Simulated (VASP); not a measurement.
Crystal: MgF2.

```
Mg F
1.0
     0.00000    2.55533    2.55533
     2.55533    0.00000    2.55533
     2.55533    2.55533    0.00000
Mg F
1 2
Direct
  0.00000 0.00000 0.00000
  0.25000 0.25000 0.25000
  0.75000 0.75000 0.75000
```

The cell comes from a database or a generator and needn't be the stable form of this composition.

The cell isn't the ideal one: cell and atoms relaxed from a first guess.

| Item | Value |
| --- | --- |
| Program | VASP 6.6.1 |
| Task | relaxation of cell and atoms |
| Functional | PBE |
| Potentials or basis | VASP PAW PBE potentials, release 64 (Mg, F) |
| Cutoff | 600 eV |
| k mesh | 14 × 14 × 14 |
| Occupations | fermi-dirac, width 0.05 eV |
| Spin | no spin polarisation |

At the start: pressure -7.0 GPa; volume 11.12 Å³/atom.

How do energy, volume and symmetry change on relaxing?

Over 3 steps the energy falls by 19.5 meV/atom and the volume is 10.29 Å³/atom (-7.5 %); space group Fm-3m (No. 225, to 0.05 Å).

Step by step:
```csv
step,energy change (eV),largest force (eV/Å),pressure (GPa),volume (Å³)
1,0.0000,0.0000,-6.97,33.37
2,-0.0579,0.0000,-0.73,31.09
3,-0.0584,0.0000,-0.02,30.88
```

Final structure:
```yaml
crystal:
  lattice:
    - [0.00000, 2.49012, 2.49012]
    - [2.49012, 0.00000, 2.49012]
    - [2.49012, 2.49012, 0.00000]
  atoms:
    - { symbol: Mg, position: [0.00000, 0.00000, 0.00000] }
    - { symbol: F, position: [0.25000, 0.25000, 0.25000] }
    - { symbol: F, position: [0.75000, 0.75000, 0.75000] }
```

The PBE cell relaxation behind this (3 atoms in its input) took 47 s of wall time on one MPI rank of Intel Xeon 6975P-C (Granite Rapids). Command: `mpirun -np 1 vasp_std > vasp.out`. The host was shared with other jobs, which can slow a run.
